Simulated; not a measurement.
This input for NiBi (rocksalt structure) was spoiled on purpose:

```yaml
crystal:
  lattice:
    - [0.0, 2.7320073344, 2.7320073344]
    - [2.7320073344, 0.0, 2.7320073344]
    - [2.7320073344, 2.7320073344, 0.0]
  atoms:
    - { symbol: Ni, position: [0.5, 0.5, 0.5], spin: 0.8 }
    - { symbol: Bi, position: [0.0, 0.0, 0.0] }
basis:
  ecutwfc: 420
  ecutrho_ratio: 4
kpoints:
  mp_grid: { grid: [12, 12, 12] }
hamiltonian:
  xc: pbe
scf:
  occupations: { method: fermi_dirac, width: 2.0 }
  max_iter: 75
output:
  forces: true
  stress: true
magnetization:
  spin_polarized: true
```

Launched as:
```sh
dft run input.yaml --threads 2 --pin off --max-ram 2662MiB --backend cpu --events-out ev --progress --plain --runs-dir out
```

What the program printed:

```
SCF iter   1: F=—  HF=-18245.150877 eV  |F-HF|=—  |Δ(HF+E_count)|=         —  Δρ=5.46e-2 (↑5.46e-2 ↓5.45e-2)  dr2=6.50e-2  dr2_m=1.10e0  M=0.076 μB ∫|m|=0.081 μB
Mixer restart at iter 1: flushing history
SCF iter   2: F=—  HF=-18245.222765 eV  |F-HF|=—  |Δ(HF+E_count)|=   7.19e-2  Δρ=4.64e-2 (↑3.33e-2 ↓4.64e-2)  dr2=1.07e-1  dr2_m=5.84e-1  M=0.056 μB ∫|m|=0.060 μB
SCF iter   3: F=—  HF=-18245.614668 eV  |F-HF|=—  |Δ(HF+E_count)|=   3.92e-1  Δρ=2.23e-2 (↑2.23e-2 ↓1.58e-2)  dr2=2.60e-1  dr2_m=4.53e-3  M=0.007 μB ∫|m|=0.008 μB
SCF iter   4: F=—  HF=-18245.495739 eV  |F-HF|=—  |Δ(HF+E_count)|=   1.19e-1  Δρ=5.62e-3 (↑5.53e-3 ↓5.62e-3)  dr2=6.23e-2  dr2_m=6.10e-6  M=0.002 μB ∫|m|=0.003 μB
SCF iter   5: F=—  HF=-18245.484909 eV  |F-HF|=—  |Δ(HF+E_count)|=   1.08e-2  Δρ=8.81e-4 (↑8.81e-4 ↓8.66e-4)  dr2=1.92e-3  dr2_m=1.01e-5  M=0.001 μB ∫|m|=0.001 μB
SCF iter   6: F=—  HF=-18245.485313 eV  |F-HF|=—  |Δ(HF+E_count)|=   4.04e-4  Δρ=1.57e-3 (↑1.57e-3 ↓1.55e-3)  dr2=2.10e-3  dr2_m=7.01e-8  M=0.000 μB ∫|m|=0.000 μB
SCF iter   7: F=—  HF=-18245.485550 eV  |F-HF|=—  |Δ(HF+E_count)|=   2.37e-4  Δρ=1.31e-4 (↑1.31e-4 ↓1.26e-4)  dr2=1.89e-5  dr2_m=1.89e-8  M=0.000 μB ∫|m|=0.000 μB
SCF iter   8: F=—  HF=-18245.485551 eV  |F-HF|=—  |Δ(HF+E_count)|=   1.00e-6  Δρ=2.28e-5 (↑2.19e-5 ↓2.28e-5)  dr2=8.69e-7  dr2_m=3.55e-9  M= 0.000 μB ∫|m|=0.000 μB
SCF iter   9: F=—  HF=-18245.485551 eV  |F-HF|=—  |Δ(HF+E_count)|=   4.07e-7  Δρ=6.64e-6 (↑6.64e-6 ↓6.45e-6)  dr2=8.49e-8  dr2_m=1.49e-11  M= 0.000 μB ∫|m|=0.000 μB
SCF iter  10: F=-18245.485551 eV  HF=-18245.485551 eV  |F-HF|=7.75e-10  |Δ(HF+E_count)|=   3.03e-9  Δρ=1.44e-6 (↑1.41e-6 ↓1.44e-6)  dr2=3.75e-9  dr2_m=1.61e-11  M=0.000 μB ∫|m|=0.000 μB
```

```
SCF 1 converged in 10 iterations: F = -18245.485551 eV  dr2 = 3.75e-9
SCF converged after 10 iterations
Magnetization: 0.0000 μB (16.5000 up, 16.5000 down)
Absolute magnetization: 0.0000 μB (∫|ρ↑−ρ↓|, with the PAW one-centre terms)
Per-site moments (μB) at R_I (Å): [(0.00000, 1.12695), (0.00000, 1.12695)]
Free energy (F): -18245.485551 eV
E sigma→0 (E₀):  -18236.863105 eV
Entropy (-TS):   -17.244892 eV (-8622.446 meV/atom)
Fermi energy:    14.344341 eV
--- Forces (eV/Å), atoms counted from 1 ---
  atom   1  Ni     0.00000000     0.00000000     0.00000000
  atom   2  Bi     0.00000000     0.00000000     0.00000000
--- Stress (GPa, compression-positive) ---
       29.538798       0.000000       0.000000
        0.000000      29.538798       0.000000
        0.000000       0.000000      29.538798
  P = ⅓ Tr σ = 29.5388 GPa (295.388 kbar)
```

**Question.** What is wrong with it?

**Answer.** A smearing of electronvolts. Against the sound input: scf.occupations: {"method": "gaussian", "width": 0.05} → {"method": "fermi_dirac", "width": 2.0} (the cap on iterations is only a precaution).

The run converged all the same; its pressure of 30 GPa shows the fault against the sound run's. Its energy lies -507 meV/atom from the sound one. Cost: 7.1 s on 2 threads of Arm Neoverse V2, with other jobs on the host, peak memory 0.47 GiB. The run before the change (PBE, 420 eV, 12×12×12 mesh) gave:

```tsv
run	P (GPa)	gap on the mesh (eV)	cell moment (μB)	largest force component (eV/Å)
sound	0.0	metal	0.00	0.000
spoiled	29.5	metal	0.00	0.000
```

The two runs also differ in their start: the sound one had the moments 0.05, 0.00 μB typed, and went on from the state of an earlier run.

This is a trial structure made by placing the elements on a prototype's sites, so it needn't be the stable form.
